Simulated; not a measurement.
**SnH4: zone-centre modes**

The calculation used DFT PBE, scalar-relativistic, plane waves, PAW. Settings: 420 eV plane-wave cutoff, Γ-centred 8×8×8 mesh, Gaussian smearing of 0.10 eV. No spin polarisation. Phonons by linear response, acoustic sum rule imposed.

Equilibrium structure at this level:
```
Sn H
1.0
     4.27278    0.00000    0.00000
     0.00000    2.10329   12.39831
     0.00000   -2.10329   12.39831
Sn H
2 8
Cartesian
  0.0000 0.0000 24.7112
  2.1364 0.0000 12.3129
  4.0054 -0.2633 7.6161
  0.2674 0.2633 7.6161
  2.4038 -0.2633 20.0144
  1.8690 0.2633 20.0144
  2.4015 0.2656 4.6092
  1.8713 -0.2656 4.6092
  4.0077 0.2656 17.0075
  0.2651 -0.2656 17.0075
```

It was reached by relaxing an invented guess, and it needn't be the stable form of this composition. In a metal, frequencies depend on the k mesh and the smearing, soft modes most. Spin–orbit coupling is left out, which matters for heavy elements. No dispersion correction is applied, so modes and constants that involve weak contacts between layers, chains or molecules come out too soft.

(1) Is this structure stable against zone-centre distortions?

(2) List the optical modes at Γ (i marks imaginary ones).

## Answers

(1) No: 5 of the 27 optical modes are imaginary.

(2)
| frequency (meV) | degeneracy |
| --- | --- |
| 8.5i | 1 |
| 7.8i | 1 |
| 4.3i | 1 |
| 0.9i | 1 |
| 0.9i | 1 |
| 1.6 | 1 |
| 3.4 | 1 |
| 3.9 | 1 |
| 4.3 | 1 |
| 9.4 | 1 |
| 9.5 | 1 |
| 11.2 | 1 |
| 12.2 | 1 |
| 14.8 | 1 |
| 16.8 | 1 |
| 18.2 | 1 |
| 18.5 | 1 |
| 28.6 | 1 |
| 28.8 | 1 |
| 28.8 | 1 |
| 29.2 | 1 |
| 38.3 | 1 |
| 38.3 | 1 |
| 534.2 | 1 |
| 534.2 | 1 |
| 535.5 | 1 |
| 535.6 | 1 |

Timing: the PBE phonon run behind this took 13 min of wall time on 3 threads of Intel Xeon Platinum 8259CL (Skylake/Cascade Lake), with a peak memory of 4.8 GiB. The command was `dft run input.yaml --threads 3 --pin off --max-ram 7680MiB --backend cpu --events-out ev --progress --plain --runs-dir out`. The host was shared, so the time is rough. The program was a development build.
